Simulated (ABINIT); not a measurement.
# GaF (Pm-3m) in ABINIT: settings compared

The runs below take GaF through single point, with PBEsol, LDA-Teter, PBE.

Program: ABINIT 10.8.3 (patched build). These are calculated values, not measurements. Logs are shortened: lines on timing, memory, paths and dates and some standing lists are left out, and cuts for length are marked. The log counts tension as positive stress, the text compression.

**1. The crystal as given**

It takes space group Pm-3m (No. 221, cubic). The conventional cell has a = 3.166 Å, b = 3.166 Å, c = 3.166 Å, α = 90.00°, β = 90.00°, γ = 90.00°. Ga (site symmetry m-3m) is surrounded by 8 F at 2.74 Å. Around F (site symmetry m-3m) lie 8 Ga at 2.74 Å.

The cell was built by a generator and needn't be a form met in nature.

**2. Single point, PBEsol, spin-orbit coupling, no magnetisation**

Input file run.abi:

```
pp_dirpath "./"
pseudos "Ga.GGA_PBE-dft.xml, F.GGA_PBE-dft.xml"

acell 3*1.0
rprim
     5.9827217325     0.0000000000     0.0000000000
     0.0000000000     5.9827217325     0.0000000000
     0.0000000000     0.0000000000     5.9827217325
ntypat 2
znucl 31 9
natom 2
typat 1 2
xred
     0.0000000000     0.0000000000     0.0000000000
     0.5000000000     0.5000000000     0.5000000000

ecut 16.0
pawecutdg 32.0
pawxcdev 0

kptopt 4
ngkpt 6 6 6
nshiftk 1
shiftk 0.0 0.0 0.0

ixc -116133

nband 28
occopt 3
tsmear 0.05 eV

nspinor 2
nspden 1
pawspnorb 1

nstep 100
tolvrs 1.0e-9

iomode 3
prtwf 0
prteig 0
prtebands 0
prtden 1
prtvha 1
prtvclmb 1
prtpot 1
```

Potentials or basis: unnamed-code PAW PBE default generated set, frozen core.

Started as:

```bash
> abinit run.abi > log 2>&1
```

run.abo:

```text
[... set-up lines left out ...]
 ETOT  1  -103.22644861028    -1.032E+02 1.321E+00 3.808E+00
 ETOT  2  -103.39050020135    -1.641E-01 1.043E-01 2.717E+00
 ETOT  3  -103.38560773998     4.892E-03 1.737E-02 1.075E-01
 ETOT  4  -103.38546512223     1.426E-04 9.288E-03 4.979E-02
 ETOT  5  -103.38540588558     5.924E-05 5.125E-03 1.272E-03
 ETOT  6  -103.38539709668     8.789E-06 9.552E-03 2.472E-04
 ETOT  7  -103.38539803985    -9.432E-07 2.463E-03 5.334E-05
 ETOT  8  -103.38539769094     3.489E-07 3.143E-03 1.004E-05
 ETOT  9  -103.38539766159     2.934E-08 6.056E-04 4.522E-08
 ETOT 10  -103.38539766245    -8.574E-10 6.922E-04 6.690E-09
 ETOT 11  -103.38539766244     7.049E-12 1.243E-04 1.833E-09
 ETOT 12  -103.38539766243     9.535E-12 1.387E-04 7.593E-11

 At SCF step   12       nres2   =  7.59E-11 < tolvrs=  1.00E-09 =>converged.

 Cartesian components of stress tensor (hartree/bohr^3)
  sigma(1 1)=  1.29316181E-04  sigma(3 2)=  0.00000000E+00
  sigma(2 2)=  1.29316181E-04  sigma(3 1)=  0.00000000E+00
  sigma(3 3)=  1.29316181E-04  sigma(2 1)=  0.00000000E+00

--- !ResultsGS
iteration_state: {dtset: 1, }
comment   : Summary of ground state results
lattice_vectors:
- [  5.9827217,   0.0000000,   0.0000000, ]
- [  0.0000000,   5.9827217,   0.0000000, ]
- [  0.0000000,   0.0000000,   5.9827217, ]
lattice_lengths: [   5.98272,    5.98272,    5.98272, ]
lattice_angles: [ 90.000,  90.000,  90.000, ] # degrees, (23, 13, 12)
lattice_volume:   2.1413932E+02
convergence: {deltae:  9.535E-12, res2:  7.593E-11, residm:  1.387E-04, diffor: null, }
etotal    :  -1.03385398E+02
entropy   :   0.00000000E+00
fermie    :   6.60201319E-02
cartesian_stress_tensor: # hartree/bohr^3
- [  1.29316181E-04,   0.00000000E+00,   0.00000000E+00, ]
- [  0.00000000E+00,   1.29316181E-04,   0.00000000E+00, ]
- [  0.00000000E+00,   0.00000000E+00,   1.29316181E-04, ]
pressure_GPa:  -3.8046E+00
xred      :
- [  0.0000E+00,   0.0000E+00,   0.0000E+00, Ga]
- [  5.0000E-01,   5.0000E-01,   5.0000E-01,  F]
cartesian_forces: # hartree/bohr
- [ -0.00000000E+00,  -0.00000000E+00,  -0.00000000E+00, ]
- [ -0.00000000E+00,  -0.00000000E+00,  -0.00000000E+00, ]
force_length_stats: {min:   0.00000000E+00, max:   0.00000000E+00, mean:   0.00000000E+00, }
...

 Integrated electronic density in atomic spheres:
 ------------------------------------------------
 Atom  Sphere_radius  Integrated_density
    1        2.63806         11.66968633
    2        1.81225          6.59827278

================================================================================

 ----iterations are completed or convergence reached----

 Mean square residual over all n,k,spin=   59.477E-08; max=  13.875E-05
 reduced coordinates (array xred) for    2 atoms
       0.000000000000      0.000000000000      0.000000000000
       0.500000000000      0.500000000000      0.500000000000
 rms dE/dt=  0.0000E+00; max dE/dt=  0.0000E+00; dE/dt below (all hartree)
    1       0.000000000000      0.000000000000      0.000000000000
    2       0.000000000000      0.000000000000      0.000000000000

 cartesian coordinates (angstrom) at end:
    1      0.00000000000000     0.00000000000000     0.00000000000000
    2      1.58295999893266     1.58295999893266     1.58295999893266

 cartesian forces (hartree/bohr) at end:
    1     -0.00000000000000    -0.00000000000000    -0.00000000000000
    2     -0.00000000000000    -0.00000000000000    -0.00000000000000
 frms,max,avg= 0.0000000E+00 0.0000000E+00   0.000E+00  0.000E+00  0.000E+00 h/b

 cartesian forces (eV/Angstrom) at end:
    1     -0.00000000000000    -0.00000000000000    -0.00000000000000
    2     -0.00000000000000    -0.00000000000000    -0.00000000000000
 frms,max,avg= 0.0000000E+00 0.0000000E+00   0.000E+00  0.000E+00  0.000E+00 e/A
 length scales=  1.000000000000  1.000000000000  1.000000000000 bohr
              =  0.529177210544  0.529177210544  0.529177210544 angstroms
 Fermi (or HOMO) energy (hartree) =   0.06602   Average Vxc (hartree)=  -0.35911
 Eigenvalues (hartree) for nkpt=  20  k points:
 kpt#   1, nband= 28, wtk=  0.00463, kpt=  0.0000  0.0000  0.0000 (reduced coord)
  -0.75087   -0.75087   -0.46897   -0.46897   -0.46897   -0.46897   -0.45222   -0.45222
  -0.45222   -0.45222   -0.44897   -0.44897   -0.16246   -0.16246   -0.06643   -0.06643
  -0.06411   -0.06411   -0.06411   -0.06411    0.35932    0.35932    0.37025    0.37025
   0.37025    0.37025    0.41523    0.41523
      occupation numbers for kpt#   1
   1.00000    1.00000    1.00000    1.00000    1.00000    1.00000    1.00000    1.00000
   1.00000    1.00000    1.00000    1.00000    1.00000    1.00000    1.00000    1.00000
   1.00000    1.00000    1.00000    1.00000    0.00000    0.00000    0.00000    0.00000
   0.00000    0.00000    0.00000    0.00000
 prteigrs : prtvol=0 or 1, do not print more k-points.

--- !EnergyTerms
iteration_state     : {dtset: 1, }
comment             : Components of total free energy in Hartree
kinetic             :  1.16424224086345E+01
hartree             :  3.83882104814456E+01
xc                  : -5.39506866238587E+00
Ewald energy        : -6.38909204918365E+01
psp_core            :  2.96002642091369E+00
local_psp           : -9.03113423235669E+01
PAW spherical_terms :  3.22128717008425E+00
internal            : -1.03385384996711E+02
'-kT*entropy'       : -1.83365854793577E-05
total_energy        : -1.03385403333297E+02
total_energy_eV     : -2.81326014229887E+03
...

--- !EnergyTermsDC
iteration_state     : {dtset: 1, }
comment             : '"Double-counting" decomposition of free energy'
band_energy         : -6.67036217035021E+00
Ewald energy        : -6.38909204918365E+01
psp_core            :  2.96002642091369E+00
xc_dc               : -3.79603132541442E+01
PAW spherical_terms :  2.17619016956802E+00
internal            : -1.03385379325849E+02
'-kT*entropy'       : -1.83365854793577E-05
total_energy_dc     : -1.03385397662435E+02
total_energy_dc_eV  : -2.81325998798685E+03
...

--- !EnergyTermsWithPAWCore
iteration_state     : {dtset: 1, }
comment             : 'Components of total free energy, including PAW core contributions'
Total energy        : -2.02115271371046E+03
Total energy DC     : -2.02115270803959E+03
Total energy (eV)   : -5.49983671548879E+04
Total energy DC (eV): -5.49983670005758E+04
...

 Cartesian components of stress tensor (hartree/bohr^3)
  sigma(1 1)=  1.29316181E-04  sigma(3 2)=  0.00000000E+00
  sigma(2 2)=  1.29316181E-04  sigma(3 1)=  0.00000000E+00
  sigma(3 3)=  1.29316181E-04  sigma(2 1)=  0.00000000E+00

-Cartesian components of stress tensor (GPa)         [Pressure= -3.8046E+00 GPa]
- sigma(1 1)=  3.80461341E+00  sigma(3 2)=  0.00000000E+00
- sigma(2 2)=  3.80461341E+00  sigma(3 1)=  0.00000000E+00
- sigma(3 3)=  3.80461341E+00  sigma(2 1)=  0.00000000E+00

== END DATASET(S) ==============================================================
================================================================================

 -outvars: echo values of variables after computation  --------
            acell      1.0000000000E+00  1.0000000000E+00  1.0000000000E+00 Bohr
           etotal     -1.0338539766E+02
            fcart     -0.0000000000E+00 -0.0000000000E+00 -0.0000000000E+00
                      -0.0000000000E+00 -0.0000000000E+00 -0.0000000000E+00
            rprim      5.9827217325E+00  0.0000000000E+00  0.0000000000E+00
                       0.0000000000E+00  5.9827217325E+00  0.0000000000E+00
                       0.0000000000E+00  0.0000000000E+00  5.9827217325E+00
           strten      1.2931618129E-04  1.2931618129E-04  1.2931618129E-04
                       0.0000000000E+00  0.0000000000E+00  0.0000000000E+00
           xangst      0.0000000000E+00  0.0000000000E+00  0.0000000000E+00
                       1.5829599989E+00  1.5829599989E+00  1.5829599989E+00
             xred      0.0000000000E+00  0.0000000000E+00  0.0000000000E+00
                       5.0000000000E-01  5.0000000000E-01  5.0000000000E-01
 Calculation completed.
```

Wall time 55 s (1 thread of Arm Neoverse V2, shared host); peak memory 0.24 GiB.

What came out:

| Property | Result |
| --- | --- |
| Free energy | -2813.2600 eV |
| Pressure | -3.8 GPa |
| Band gap on the k mesh | 0.22 eV, indirect (least direct gap 1.02 eV) |
| Valence electrons inside the program's atomic spheres | Ga 11.67; F 6.60 |

Caveat: the PAW data sets were made with another functional, which shifts forces and pressure a little.

**3. Single point, LDA-Teter**

Input file run.abi:

```
pp_dirpath "./"
pseudos "Ga.upf, F.upf"

acell 3.16592 3.16592 3.16592 Angstrom
rprim
     1.0000000000     0.0000000000     0.0000000000
     0.0000000000     1.0000000000     0.0000000000
     0.0000000000     0.0000000000     1.0000000000
ntypat 2
znucl 31 9
natom 2
typat 1 2
xred
     0.0000000000     0.0000000000     0.0000000000
     0.5000000000     0.5000000000     0.5000000000

ecut 1142.878222 eV

kptopt 1
ngkpt 6 6 6
nshiftk 1
shiftk 0.0 0.0 0.0

ixc 1

nband 14
occopt 3
tsmear 0.00183747

nstep 100
tolvrs 1.0e-10

iomode 3
prtwf 0
prteig 0
prtebands 0
prtden 1
prtvha 1
prtvclmb 1
prtpot 1
prtelf 1
```

Potentials or basis: PseudoDojo NC SR LDA v0.4.1 standard.

Started as:

```bash
> abinit run.abi > log 2>&1
```

Run time: 14 s. Hardware: 1 thread of Intel Xeon 6975P-C (Granite Rapids), shared host; peak memory 0.06 GiB.

The run converged. Its results:

```
Free energy                                           : -2747.0876 eV
Pressure                                              : -6.3 GPa
Band gap on the k mesh                                : 0.37 eV, indirect (least direct gap 1.09 eV)
Valence electrons inside the program's atomic spheres : Ga 10.70; F 6.89
```

Levels at points of the mesh, in eV from the valence-band top:
| k point | band 8 | band 9 | band 10 | band 11 | band 12 | band 13 |
| --- | --- | --- | --- | --- | --- | --- |
| (0.00, 0.00, 0.00) | -3.37 | -3.37 | -3.37 | 8.31 | 8.31 | 8.31 |
| (0.50, 0.00, 0.00) | -3.10 | -3.10 | -0.72 | 0.37 | 8.44 | 8.44 |
| (0.50, 0.50, 0.00) | -4.82 | -3.00 | -2.63 | 3.48 | 3.48 | 9.11 |
| (0.50, 0.50, 0.50) | -3.95 | -3.95 | 0.00 | 2.36 | 2.36 | 2.36 |

**4. Single point, PBE (atoms moved at random)**

Input file run.abi:

```
# Pseudopotentials
pp_dirpath "./"
pseudos "Ga.GGA_PBE-dft.xml, F.GGA_PBE-dft.xml"

# Structure
acell 3.16592 3.16592 3.16592 Angstrom
rprim
     1.0000000000     0.0000000000     0.0000000000
     0.0000000000     1.0000000000     0.0000000000
     0.0000000000     0.0000000000     1.0000000000
ntypat 2
znucl 31 9
natom 2
typat 1 2
xred
     0.0051370000    -0.0301220000    -0.0192450000
     0.4953150000     0.4937250000     0.5162180000
chkprim 0
chksymtnons 0
tolsym 1.0e-6

# Plane-wave basis
ecut 435.382180 eV
pawecutdg 32.0
pawxcdev 0

# k points
kptopt 1
ngkpt 6 6 6
nshiftk 1
shiftk 0.0 0.0 0.0

# Exchange and correlation
ixc 11

# Bands and occupations
nband 14
occopt 3
tsmear 0.05 eV

# SCF cycle
nstep 100
tolvrs 1.0e-9

# Output
iomode 3
prtwf 0
prteig 0
prtebands 0
prtden 1
prtvha 1
prtvclmb 1
prtpot 1
```

Potentials or basis: unnamed-code PAW PBE default generated set, frozen core.

Started as:

```bash
> abinit run.abi > log 2>&1
```

It took 32 s on 1 thread of Intel Xeon 6975P-C (Granite Rapids), shared host; peak memory 0.27 GiB.

The run converged. Its results:

* Free energy: -2815.9117 eV
* Pressure: 0.1 GPa
* Largest force: 0.139 eV/Å
* Band gap on the k mesh: 0.35 eV, indirect (least direct gap 1.17 eV)
* Valence electrons inside the program's atomic spheres: Ga 11.68; F 6.62

Forces in eV/Å, atoms in the order of the input:
```
Ga   0.031 -0.077 -0.111
F   -0.031  0.077  0.111
```

Stress tensor (GPa, compression positive):
```
 0.01  0.03  0.04
 0.03  0.05 -0.10
 0.04 -0.10  0.11
```

Levels at points of the mesh, in eV from the valence-band top:
| k point | band 8 | band 9 | band 10 | band 11 | band 12 | band 13 |
| --- | --- | --- | --- | --- | --- | --- |
| (0.00, 0.00, 0.00) | -3.49 | -3.48 | -3.47 | 8.16 | 8.29 | 8.36 |
| (0.50, 0.00, 0.00) | -3.23 | -3.21 | -0.79 | 0.37 | 8.47 | 8.50 |
| (0.00, 0.50, 0.00) | -3.22 | -3.22 | -0.80 | 0.37 | 8.47 | 8.51 |
| (0.50, 0.50, 0.00) | -4.90 | -3.11 | -2.61 | 3.45 | 3.46 | 9.15 |
| (0.00, 0.00, 0.50) | -3.23 | -3.22 | -0.81 | 0.35 | 8.49 | 8.50 |
| (0.50, 0.00, 0.50) | -4.89 | -3.12 | -2.58 | 3.43 | 3.45 | 9.13 |
| (0.00, 0.50, 0.50) | -4.89 | -3.12 | -2.56 | 3.43 | 3.44 | 9.11 |
| (0.50, 0.50, 0.50) | -4.06 | -4.04 | 0.00 | 2.34 | 2.39 | 2.42 |

**5. Summary**

| level | potentials or basis | spin | cell | cutoff (eV) | fine-grid cutoff | gap on the mesh (eV) | pressure (GPa) |
| --- | --- | --- | --- | --- | --- | --- | --- |
| PBEsol | unnamed-code PAW PBE default generated set, frozen core | SOC, no magnetisation | as given | 435 | 870.764 eV | 0.22 | -3.8 |
| LDA-Teter | PseudoDojo NC SR LDA v0.4.1 standard | off | as given | 1143 | - | 0.37 | -6.3 |
| PBE | unnamed-code PAW PBE default generated set, frozen core | off | atoms moved at random | 435 | 870.764 eV | 0.35 | 0.1 |

Alike in all rows: task single point; k mesh 6 × 6 × 6; smearing fermi-dirac 0.05 eV.

Caveats: the PAW data sets were made with another functional, which shifts forces and pressure a little (some runs).

Total energies depend on the potentials used, so only differences within one code and one set of settings carry meaning.
